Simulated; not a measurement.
Method: DFT PBE, scalar-relativistic, plane waves, PAW. All cells share a 420 eV cutoff and Γ-centred k meshes spaced at most about 0.3 Å⁻¹ (about 0.25 or finer for metals, 2π included). Spin is collinear.

These are static total energies at zero pressure.

Two forms of Sr7N were relaxed alike.

A. (parallel moments up to 1.1 μB) Space group Fm-3m (No. 225), cubic, a = 11.427 Å. Sr on a site of symmetry mmm is surrounded by 10 Sr at 4.04 Å and 2 N at 4.04 Å; Sr on a site of symmetry m-3m is surrounded by 12 Sr at 4.04 Å; around N lie 12 Sr at 4.04 Å (long against the sum of covalent radii).

B. (parallel moments up to 0.7 μB) Space group Im-3m (No. 229), cubic, a = 9.002 Å. Sr on a site of symmetry 4/mmm has 8 Sr at 3.90 Å, 2 N at 4.50 Å and 4 Sr at 4.50 Å; around Sr on a site of symmetry -3m lie 2 N at 3.90 Å, 6 Sr at 3.90 Å and 6 Sr at 4.50 Å; around N lie 8 Sr at 3.90 Å and 6 Sr at 4.50 Å (long against the sum of covalent radii).

Task: Which would you expect to be lower, and how large is the difference?

Result: They are level within the accuracy (5 meV/atom apart, with B the lower in these runs). A has space group Fm-3m (No. 225), 46.6 Å³/atom and no gap on its mesh; B has space group Im-3m (No. 229), 45.6 Å³/atom and no gap. Counting Sr atoms around N (those within 1.25 times the shortest such distance or 1.15 times the sum of covalent radii, 1.27 where that leaves under three; a plus sign parts nearer from farther groups; the shortest distance is added where it exceeds 1.18 times the sum of covalent radii), A has N 12 from 4.0 Å and B has N 8+6 from 3.9 Å. Even the lower one lies +0.57 eV/atom against the reference forms of the elements (uncorrected), so neither is stable at this level. Both come from invented guesses.

For metals, differences of a few meV/atom aren't resolved. The magnetic state reached may not be the lowest. Cells relaxed within their symmetry can be saddle points. Some structure types and database cells were kept out of the candidates from the start, so a known form may be missing.
